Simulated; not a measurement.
CdO: levels along high-symmetry lines

```
Cd O
1.0
     2.93253    0.00000    0.00000
     0.00000    2.93253    0.00000
     0.00000    0.00000    2.93253
Cd O
1 1
Direct
  0.00000 0.00000 0.00000
  0.50000 0.50000 0.50000
```

Atom numbers follow the list: Cd1, O2.

The structure comes from a relaxation in the same program, started in the CsCl type, and has space group Pm-3m. Whether it is a known phase or the ground state wasn't checked.

Theory: DFT, PBE, all-electron LAPW, scalar-relativistic.

Numerical set-up: a Γ-centred 13×13×13 k mesh, Fermi–Dirac smearing of 0.03 eV, basis error target 0.25 meV/atom, no spin polarisation.

Points in fractions of the reciprocal vectors of this cell: Γ (0, 0, 0), X (0, 0.5, 0), M (0.5, 0.5, 0), R (0.5, 0.5, 0.5). The path joins them by straight lines in the order Γ–X–M–Γ–R–X–R–M; legs that retrace an earlier one aren't tabulated. Energies are in eV from the Fermi level.

Q: Metal or insulator at this level of theory?

A: No gap opens: metallic or semimetallic.

Q: Tabulate bands 15 to 20, counted from the lowest band of the run, along the path.

A: 
```
k (1/Å)  point  band 15  band 16  band 17  band 18  band 19  band 20
   0.00      Γ    -6.69    -1.60    -1.06    -1.06    -1.06    14.07
   0.15           -6.69    -2.21    -1.00    -1.00    -0.44    13.30
   0.31           -6.69    -2.97    -0.86    -0.86     0.36    11.96
   0.46           -6.68    -3.61    -0.65    -0.65     1.15    10.48
   0.61           -6.67    -4.06    -0.42    -0.42     1.94     8.97
   0.77           -6.66    -4.29    -0.22    -0.22     2.75     7.51
   0.92           -6.65    -4.35    -0.08    -0.08     3.61     6.20
   1.07      X    -6.65    -4.36    -0.03    -0.03     4.22     5.43
   1.22           -6.67    -4.34    -0.31    -0.04     4.51     5.35
   1.38           -6.73    -4.29    -0.97    -0.09     5.09     5.22
   1.53           -6.82    -4.20    -1.76    -0.15     4.70     6.09
   1.68           -6.92    -4.08    -2.52    -0.22     4.22     6.99
   1.84           -6.68    -3.93    -3.15    -0.29     3.71     7.82
   1.99           -6.41    -3.79    -3.58    -0.34     3.32     8.45
   2.14      M    -6.32    -3.73    -3.73    -0.36     3.17     8.70
   2.36           -6.49    -3.77    -3.52    -0.33     3.45     8.46
   2.58           -6.89    -3.84    -3.03    -0.27     3.92     8.27
   2.79           -6.94    -3.83    -2.45    -0.29     3.69     9.03
   3.01           -6.85    -3.66    -1.90    -0.44     2.70    10.61
   3.22           -6.77    -3.22    -1.45    -0.70     1.39    11.91
   3.44           -6.71    -2.45    -1.16    -0.95     0.01    13.14
   3.66      Γ    -6.69    -1.60    -1.06    -1.06    -1.06    14.07
   3.92           -6.75    -2.62    -1.10    -1.10     0.38    13.15
   4.19           -6.93    -3.40    -1.22    -1.22     2.10    11.93
   4.45           -6.96    -3.81    -1.34    -1.34     3.38    10.61
   4.72           -7.01    -3.70    -1.36    -1.36     3.97     9.03
   4.98           -6.73    -2.76    -1.25    -1.25     4.32     7.40
   5.25           -6.41    -1.51    -1.03    -1.03     4.96     6.12
   5.51      R    -6.29    -0.91    -0.91    -0.91     5.62     5.62
   5.73           -6.33    -1.23    -1.19    -0.88     5.11     5.95
   5.95           -6.47    -2.04    -1.79    -0.80     4.54     6.67
   6.16           -6.70    -2.98    -2.22    -0.66     4.37     7.08
   6.38           -6.92    -3.73    -2.11    -0.47     4.54     6.77
   6.60           -6.83    -4.15    -1.43    -0.27     4.90     5.84
   6.81           -6.69    -4.32    -0.51    -0.09     4.77     5.27
   7.03      X    -6.65    -4.36    -0.03    -0.03     4.22     5.43
   8.54      R    -6.29    -0.91    -0.91    -0.91     5.62     5.62
   8.70           -6.29    -1.07    -1.07    -0.89     5.29     5.80
   8.85           -6.30    -1.49    -1.49    -0.83     4.67     6.29
   9.00           -6.30    -2.05    -2.05    -0.73     4.11     6.94
   9.16           -6.31    -2.64    -2.64    -0.61     3.68     7.61
   9.31           -6.31    -3.18    -3.18    -0.49     3.39     8.19
   9.46           -6.32    -3.58    -3.58    -0.39     3.22     8.57
   9.61      M    -6.32    -3.73    -3.73    -0.36     3.17     8.70
```

Timing: the run behind this (2 atoms in its input) needed 24 s on one thread of Arm Neoverse V2, with a peak memory of 0.43 GiB. Command: `dft run input.yaml --threads 1 --pin off --max-ram 2048MiB --backend cpu --events-out ev --progress --plain --runs-dir out`. The host was shared with other jobs. The program was a development build.
